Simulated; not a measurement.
# The blue phosphorene monolayer between two gates

How does the blue phosphorene monolayer take up charge from its gate?

Program: an electronic-structure code. Level of theory: plane-wave DFT, PBE-D3(BJ), built-in PAW. Results are calculated unless marked as measured.

### Step 1. The structure

The cell holds 2 atoms: 2 P. Its edges and angles: a = 3.280 Å, b = 3.280 Å, c = 33.440 Å, α = 90.0°, β = 90.0°, γ = 120.0°. Vacuum lies along c.

### Step 2. Relaxation

The starting cell is a guess, so the in-plane lattice and the atoms are relaxed first, with the slab cut off from its images along the normal.

input.yaml reads:

```yaml
crystal:
  lattice:
    - [3.28, 0.0, 0.0]
    - [-1.64, 2.8405633244, 0.0]
    - [0.0, 0.0, 33.4399999991]
  atoms:
    - { symbol: P, position: [0.6666666667, 0.3333333333, 0.4814593302] }
    - { symbol: P, position: [0.3333333333, 0.6666666667, 0.5185406698] }
  periodic: [true, true, false]
kpoints:
  mp_grid: { grid: [12, 12, 1] }
hamiltonian:
  xc: pbe
  dispersion: d3bj
scf:
  occupations: { method: fermi_dirac, width: 0.05 }
  convergence: { dr2_threshold: 1.0e-09 }
relax:
  f_tol: 0.004
  max_steps: 90
  cell: {}
output:
  write_potential: true
  write_density: true
  volumetric_format: npy
```

Run with:

```console
dft run input.yaml --threads 4 --pin off --max-ram 8192MiB --backend cpu --events-out ev --progress --plain --runs-dir out
```

Numbers of over 12 decimals in the logs are rounded to 6 here.

Output:

```text
Warning: relax.cell: scf.convergence.dr2_threshold = 1e-9 eV is looser than the 1.58305999271e-10 eV advised for a relaxation that steers and ends on the stress (1e-10 eV for each atom of the cell: 2, times the square of relax.cell.stress_2d_tol = 0.05 N/m over 11.2 Å (the atoms' height at the walk's start and 5 Å past either face), 4.448e-2 GPa, over a crystal's default 0.05). What an SCF threshold leaves in a stress goes as its square root, and in the free energy as the threshold itself, and one threshold admits the most on a small cell: [figures from the program's tests cut] Set scf.convergence.dr2_threshold to 1.58305999271e-10 eV or tighter. [rest of the remark cut]
Engine: dft, aarch64-unknown-linux-gnu
Pseudopotentials: kind: paw
Pseudopotential: P, paw, valence charge 5, recommended cutoff 420 eV (normal), P.paw
Functional definition: PBE
  parameter kappa = 0.804
  parameter beta = 0.066725
  exchange = pbe_x(kappa = kappa, mu = beta*pi^2/3)
  correlation = pbe_c(beta = beta)
Crystal: 2 atoms, lattice volume = 311.562 Å³
Basis set: ecut = 420 eV, 6231 PW (Γ), exchange–correlation on 48×48×450 points (8 copies of the dense FFT grid, shifted against one another)
Bands: 9, of which v1, the nominal top of the filled ones, is band 5 counted from 1 (4 counted from 0)
Symmetry: 12 space group operations
Space group: P-3m1 (ITA 164), of the structure as read, at distance tolerance 6.8e-5 Å
k-points: 19 of 144
Non-local potential: P, projectors of the file, l = 0: 2, l = 1: 2, l = 2: 2
PAW form: soft (Blöchl's): semilocal exchange-correlation on the pseudo side does not see the compensation charge
PAW one-centre angular grid: P, 110 points (default); XC on 64 Gauss nodes
Initial density: superposition of atomic densities (neutral atoms: chi_scale 0, normalization atom), corrected by the library's trained network
Initial wavefunctions: pseudopotential atomic-orbital guess
Functional: x = pbe(κ = 0.804, μ = 0.219515), c = pbe(β = 0.066725)
SCF iter   1: F=—  HF=-1511.745278 eV  |F-HF|=—  |Δ(HF+E_count)|=         —  Δρ=1.12e-3  dr2=4.33e-3  ethr=1.77e-3  ⟨swp⟩=12.6  Hψ=2429  notcnv=0
preconditioner: auto → none  [insulator: Δε(μ)=1.877 eV  Ē_g=10.017 eV  σ=0.050 eV  W_gap=1.00  n_scr=16 (ndim 8)  ℏωp=6.7 eV  f_vac=0.817  D(μ)=0.00/eV (n_scr^D=0)  ε∞_Penn≈1.4]
SCF iter   2: F=—  HF=-1511.744160 eV  |F-HF|=—  |Δ(HF+E_count)|=   1.12e-3  Δρ=4.20e-4  dr2=4.44e-4  ethr=4.33e-5  ⟨swp⟩=3.6  Hψ=559  notcnv=0
SCF iter   3: F=—  HF=-1511.744158 eV  |F-HF|=—  |Δ(HF+E_count)|=   2.72e-6  Δρ=8.81e-5  dr2=1.10e-5  ethr=4.44e-6  ⟨swp⟩=2.8  Hψ=350  notcnv=0
SCF iter   4: F=—  HF=-1511.744176 eV  |F-HF|=—  |Δ(HF+E_count)|=   1.81e-5  Δρ=1.57e-5  dr2=3.24e-7  ethr=1.10e-7  ⟨swp⟩=2.8  Hψ=328  notcnv=0
SCF iter   5: F=—  HF=-1511.744150 eV  |F-HF|=—  |Δ(HF+E_count)|=   2.55e-5  Δρ=1.83e-6  dr2=5.40e-9  ethr=3.24e-9  ⟨swp⟩=3.6  Hψ=353  notcnv=0
SCF iter   6: F=-1511.744150 eV  HF=-1511.744150 eV  |F-HF|=5.01e-10  |Δ(HF+E_count)|=   9.05e-9  Δρ=1.33e-7  dr2=3.08e-11  ethr=1.00e-11  ⟨swp⟩=12.3  Hψ=1255  notcnv=0
SCF 1 converged in 6 iterations: F = -1511.744150 eV  dr2 = 3.08e-11
  greatest PAW one-centre occupation: 0.818 electrons in one spin orbital (limit 2), on the P atom at site 1 (counted from 0), in its partial waves of l = 0
relax step   1: F+E_penalty+E_count = -1511.74415038 eV  Δ(F+E_penalty+E_count) = +0.000e0 eV  max|allowed force component| = 2.329e-3 eV/Å  Δτ_max = 0.0000 Å  P = -0.707 N/m  Ω = 311.562 Å³  fix = [c, alpha, beta]  reactions: c +0.000 N/m  (6 SCF iters, accepted)
Crystal: 2 atoms, lattice volume = 307.785 Å³
Basis set: ecut = 420 eV, 6147 PW (Γ), exchange–correlation on 48×48×450 points (8 copies of the dense FFT grid, shifted against one another)
Initial density: handed on by an earlier stage of this run
Initial wavefunctions: those handed on with the density
iter 1 solved again at ethr=1.17e-5 eV; its pass at ethr=3.10e-3 eV (dr2=1.17e-3 eV) is discarded
SCF iter   1: F=—  HF=-1511.747169 eV  |F-HF|=—  |Δ(HF+E_count)|=         —  Δρ=3.84e-4  dr2=1.07e-3  ethr=1.17e-5  ⟨swp⟩=3.5  Hψ=2044  notcnv=0
preconditioner: auto → none  [insulator: Δε(μ)=1.973 eV  Ē_g=10.048 eV  σ=0.050 eV  W_gap=1.00  n_scr=16 (ndim 8)  ℏωp=6.7 eV  f_vac=0.814  D(μ)=0.00/eV (n_scr^D=0)  ε∞_Penn≈1.4]
SCF iter   2: F=—  HF=-1511.746747 eV  |F-HF|=—  |Δ(HF+E_count)|=   4.22e-4  Δρ=1.04e-4  dr2=2.13e-5  ethr=1.07e-5  ⟨swp⟩=2.0  Hψ=241  notcnv=0
SCF iter   3: F=—  HF=-1511.746743 eV  |F-HF|=—  |Δ(HF+E_count)|=   4.44e-6  Δρ=4.67e-5  dr2=3.75e-6  ethr=2.13e-7  ⟨swp⟩=3.0  Hψ=321  notcnv=0
SCF iter   4: F=—  HF=-1511.746743 eV  |F-HF|=—  |Δ(HF+E_count)|=   7.53e-7  Δρ=6.03e-6  dr2=1.03e-7  ethr=3.75e-8  ⟨swp⟩=2.8  Hψ=294  notcnv=0
SCF iter   5: F=—  HF=-1511.746717 eV  |F-HF|=—  |Δ(HF+E_count)|=   2.67e-5  Δρ=9.67e-7  dr2=5.47e-9  ethr=1.03e-9  ⟨swp⟩=3.5  Hψ=351  notcnv=0
SCF iter   6: F=-1511.746717 eV  HF=-1511.746717 eV  |F-HF|=4.21e-11  |Δ(HF+E_count)|=   1.93e-9  Δρ=1.80e-7  dr2=1.06e-10  ethr=1.00e-11  ⟨swp⟩=11.5  Hψ=1179  notcnv=0
SCF 2 converged in 6 iterations: F = -1511.746717 eV  dr2 = 1.06e-10
relax step   2: F+E_penalty+E_count = -1511.74671675 eV  Δ(F+E_penalty+E_count) = -2.566e-3 eV  max|allowed force component| = 1.456e-1 eV/Å  Δτ_max = 0.0065 Å  P = -0.272 N/m  Ω = 307.785 Å³  energy of the carried Pulay correction = +6.231e-5 eV  fix = [c, alpha, beta]  reactions: c -0.000 N/m  (6 SCF iters, accepted)
Crystal: 2 atoms, lattice volume = 304.147 Å³
Basis set: ecut = 420 eV, 6039 PW (Γ), exchange–correlation on 48×48×450 points (8 copies of the dense FFT grid, shifted against one another)
iter 1 solved again at ethr=7.34e-6 eV; its pass at ethr=3.10e-3 eV (dr2=7.34e-4 eV) is discarded
SCF iter   1: F=—  HF=-1511.744868 eV  |F-HF|=—  |Δ(HF+E_count)|=         —  Δρ=5.07e-4  dr2=7.46e-4  ethr=7.34e-6  ⟨swp⟩=4.2  Hψ=2162  notcnv=0
preconditioner: auto → none  [insulator: Δε(μ)=1.958 eV  Ē_g=10.161 eV  σ=0.050 eV  W_gap=1.00  n_scr=16 (ndim 8)  ℏωp=6.7 eV  f_vac=0.814  D(μ)=0.00/eV (n_scr^D=0)  ε∞_Penn≈1.4]
SCF iter   2: F=—  HF=-1511.744669 eV  |F-HF|=—  |Δ(HF+E_count)|=   1.99e-4  Δρ=2.05e-4  dr2=1.00e-4  ethr=7.34e-6  ⟨swp⟩=2.0  Hψ=250  notcnv=0
SCF iter   3: F=—  HF=-1511.744654 eV  |F-HF|=—  |Δ(HF+E_count)|=   1.53e-5  Δρ=2.79e-5  dr2=1.24e-6  ethr=1.00e-6  ⟨swp⟩=2.6  Hψ=292  notcnv=0
SCF iter   4: F=—  HF=-1511.744630 eV  |F-HF|=—  |Δ(HF+E_count)|=   2.40e-5  Δρ=4.28e-6  dr2=9.00e-8  ethr=1.24e-8  ⟨swp⟩=3.3  Hψ=345  notcnv=0
SCF iter   5: F=—  HF=-1511.744630 eV  |F-HF|=—  |Δ(HF+E_count)|=   1.72e-8  Δρ=1.21e-6  dr2=3.05e-9  ethr=9.00e-10  ⟨swp⟩=2.9  Hψ=299  notcnv=0
SCF iter   6: F=-1511.744630 eV  HF=-1511.744630 eV  |F-HF|=9.19e-11  |Δ(HF+E_count)|=  6.81e-10  Δρ=2.29e-7  dr2=7.65e-11  ethr=1.00e-11  ⟨swp⟩=11.7  Hψ=1187  notcnv=0
SCF 3 converged in 6 iterations: F = -1511.744630 eV  dr2 = 7.65e-11
relax step   3: F+E_penalty+E_count = -1511.74462957 eV  Δ(F+E_penalty+E_count) = +2.087e-3 eV  max|allowed force component| = 2.754e-1 eV/Å  Δτ_max = 0.0104 Å  P = +0.533 N/m  Ω = 304.147 Å³  energy of the carried Pulay correction = +1.230e-4 eV  fix = [c, alpha, beta]  (6 SCF iters, rejected (line search))
[...]
relax step   4: F+E_penalty+E_count = -1511.74759803 eV  Δ(F+E_penalty+E_count) = -8.813e-4 eV  max|allowed force component| = 2.732e-3 eV/Å  Δτ_max = 0.0036 Å  P = -0.008 N/m  Ω = 306.563 Å³  energy of the carried Pulay correction = +8.263e-5 eV  fix = [c, alpha, beta]  reactions: c -0.000 N/m  (6 SCF iters, accepted)
Initial wavefunctions: pseudopotential atomic-orbital guess (no wavefunctions were taken with the density)
iter 1 solved again at ethr=2.84e-6 eV; its pass at ethr=3.10e-3 eV (dr2=2.84e-4 eV) is discarded
SCF iter   1: F=—  HF=-1511.747553 eV  |F-HF|=—  |Δ(HF+E_count)|=         —  Δρ=4.21e-6  dr2=5.65e-9  ethr=2.84e-6  ⟨swp⟩=4.6  Hψ=3106  notcnv=0
eigensolver tolerance schedule: the retry pair's looser diagonalisation over-reported the residual by 50344.46 of it (diagonalisation noise at an unbounded share of the residual, at the tolerance the schedule requests for it); recorded, not acted on — ethr = c·dr2/N_el stays at c = 1.0e-1
preconditioner: auto → none  [insulator: Δε(μ)=1.980 eV  Ē_g=10.079 eV  σ=0.050 eV  W_gap=1.00  n_scr=16 (ndim 8)  ℏωp=6.7 eV  f_vac=0.814  D(μ)=0.00/eV (n_scr^D=0)  ε∞_Penn≈1.4]
SCF iter   2: F=—  HF=-1511.747527 eV  |F-HF|=—  |Δ(HF+E_count)|=   2.55e-5  Δρ=2.21e-6  dr2=1.74e-9  ethr=5.65e-11  ⟨swp⟩=6.1  Hψ=608  notcnv=0
SCF iter   3: F=-1511.747527 eV  HF=-1511.747527 eV  |F-HF|=2.39e-9  |Δ(HF+E_count)|=   1.15e-8  Δρ=9.16e-7  dr2=2.84e-10  ethr=1.00e-11  ⟨swp⟩=16.1  Hψ=1628  notcnv=0
SCF 5 converged in 3 iterations: F = -1511.747527 eV  dr2 = 2.84e-10
relax step   5: F+E_penalty+E_count = -1511.74752747 eV  Δ(F+E_penalty+E_count) = +7.056e-5 eV  max|allowed force component| = 2.686e-3 eV/Å  Δτ_max = 0.0000 Å  P = -0.011 N/m  Ω = 306.563 Å³  fix = [c, alpha, beta]  reactions: c -0.000 N/m  stress off target by 1.06e-2 N/m on what of the cell is left free  SCF on the basis re-selected at this cell (its energy is not comparable with the rows above)  (3 SCF iters)
basis re-selected at this cell: Δ(F+E_penalty+E_count) = +7.056e-5 eV, ΔP = -0.002 N/m vs the last step (what re-selecting the basis moved, of the pressure what is left beyond the Pulay correction that the steps carried, after the strain that the cell walked since its last selection, with what the two solves' SCF thresholds leave and, on support functions, any second-order correction that the steps lacked; it is no m [...]
WARN: The output density's exchange-correlation potential varies sharply where the density is thin. Do not read a vacuum level from v_tot or v_xc, or from such a field of the output density. On a cell that repeats whose density bears no net charge and no dipole along the vacuum's axis use v_es (v_loc + v_h of the components); under efield.dipole_correction with no amplitude use v_es + v_field, which holds any externa [...]
SCF converged after 3 iterations
Free energy (F): -1511.747527 eV
Harris-Foulkes:  -1511.747527 eV  (|F-HF|=2.39e-9)
Internal energy: -1511.747527 eV  (E = F + TS)
E sigma→0 (E₀):  -1511.747527 eV
Fermi energy:    -5.183369 eV
--- Per-component energies (eV) ---
  E_band       = -113.859628
  E_kinetic    = 139.160972
  E_local      = -7396.744453  (includes V_loc(G=0)·N_el)
  E_nonlocal   = 68.018352
  E_hartree    = 3605.505519
  E_xc         = -122.036770
  E_vxc        = -120.221589  (∫ρ·V_xc dr)
  E_paw        = -1138.685960  (= ΣΔE_a)
  E_vpaw       = -15.083920  (= ΣTr[D̂ρ^β])
  E_aug_tail   = 0.000007  (compensation charges beyond the density's cutoff)
  E_ewald      = 3333.462341
  E_disp       = -0.427535  (pairwise vdW)
  E_smearing   = -0.000000  (= −TS)
  E_closure    = -0.000000  (closes the sum)
  Σ components = -1511.747527   (vs F -1511.747527, Δ=0.00e0)
--- Forces (eV/Å), atoms counted from 1 ---
  atom   1  P      0.00000000     0.00000000     0.00268616
  atom   2  P      0.00000000    -0.00000000    -0.00268616
  max |Σ_I F_I| component: 0.00e0 eV/Å
--- 2D stress c σ (N/m, compression-positive) ---
       -0.010635       0.000000       0.000000
        0.000000      -0.010635       0.000000
        0.000000       0.000000      -0.000000
  P = ½ c Tr σ = -0.0106 N/m
--- Band table (eV; the first three rows and the last of 19) ---
  k-point 0: bands = ["-20.3977", "-12.6358", "-6.6414", "-6.1979", "-6.1979", "-2.1705", "-2.1688", "-2.1688", "-0.8365"]
  k-point 1: bands = ["-20.2838", "-12.5559", "-7.0988", "-6.5722", "-6.4548", "-2.4777", "-1.8430 (-1.8430°)", "-1.3274", "-0.6835"]
  k-point 2: bands = ["-19.9440", "-12.3581", "-8.7293", "-7.0066", "-6.3939", "-3.1673", "-1.1942 (-1.1942°)", "-0.4605", "-0.2418"]
  k-point 18: bands = ["-15.8188", "-15.8188", "-11.5770", "-7.9030", "-7.9030", "-4.0386", "-0.6151", "-0.6151", "2.1625"]
  ° read free of the cell's end (the report's vacuum.weakly_bound_levels)
--- Relaxed structure (4 steps of the walk, 3 accepted, 1 SCFs on fresh bases) ---
  F+E_penalty+E_count = -1511.74752747 eV   max|allowed force component| = 2.686e-3 eV/Å   (the final SCF, on the basis selected at the relaxed cell)
  cell:  # Å, volume = 306.5628 Å³
    - [3.253578, 0, 0]
    - [-1.626789, 2.817681, 0]
    - [0, 0, 33.4399999991]
  atoms:
    - { symbol: P, position: [0.666667, 0.333333, 0.481372] }
    - { symbol: P, position: [0.333333, 0.666667, 0.518628] }
```

Wall time 4.7 s (4 threads of Arm Neoverse V1, shared host); peak memory 0.53 GiB.

Relaxation path:

| step | energy less that of the first step (eV) | largest force component (eV/Å) | volume (Å³) |
| --- | --- | --- | --- |
| 1 | 0.0000 | 0.0023 | 311.56 |
| 2 | -0.0026 | 0.1456 | 307.78 |
| 3 | -0.0005 | 0.2754 | 304.15 |
| 4 | -0.0034 | 0.0027 | 306.56 |
| 5* | -0.0034 | 0.0027 | 306.56 |

Relaxation steps marked * repeat the geometry before them on a plane-wave basis chosen anew for their cell, so energy and pressure can jump there. Relaxation step 3 was tried and not accepted.

The run keeps the 12 symmetry operations that it works with, so distortions that break them were not tested.

| cell as run | before | after | change |
| --- | --- | --- | --- |
| a (Å) | 3.280 | 3.254 | -0.8 % |
| b (Å) | 3.280 | 3.254 | -0.8 % |

Final coordinates:

```cif
data_structure
_symmetry_space_group_name_H-M 'P 1'
_symmetry_Int_Tables_number 1
_cell_length_a 3.2536
_cell_length_b 3.2536
_cell_length_c 33.4400
_cell_angle_alpha 90.000
_cell_angle_beta 90.000
_cell_angle_gamma 120.000
_cell_volume 306.56
loop_
_atom_site_label
_atom_site_type_symbol
_atom_site_fract_x
_atom_site_fract_y
_atom_site_fract_z
_atom_site_occupancy
P1 P 0.66667 0.33333 0.48137 1
P2 P 0.33333 0.66667 0.51863 1
```

Numbers from this step:

- gap on the k-mesh: 1.980 eV

The lattice constant a goes from 3.280 to 3.254 Å.

(Part 1 of 3 ends here.)

[Logs are printed without paths, hosts, clocks, repeated set-up lines and the standing remarks that a program may print on its own settings, such as how far it seeks lower states.]

[Hosts, paths, dates, database ids (printed as entryN), source tags and the programs' standing remarks are cut or masked in the printed files.]

[Maps of the electrostatic potential energy from the program leave out the sawtooth potential of an applied field or a dipole correction, so their vacuum need not be flat; planar profiles and work functions include it.]
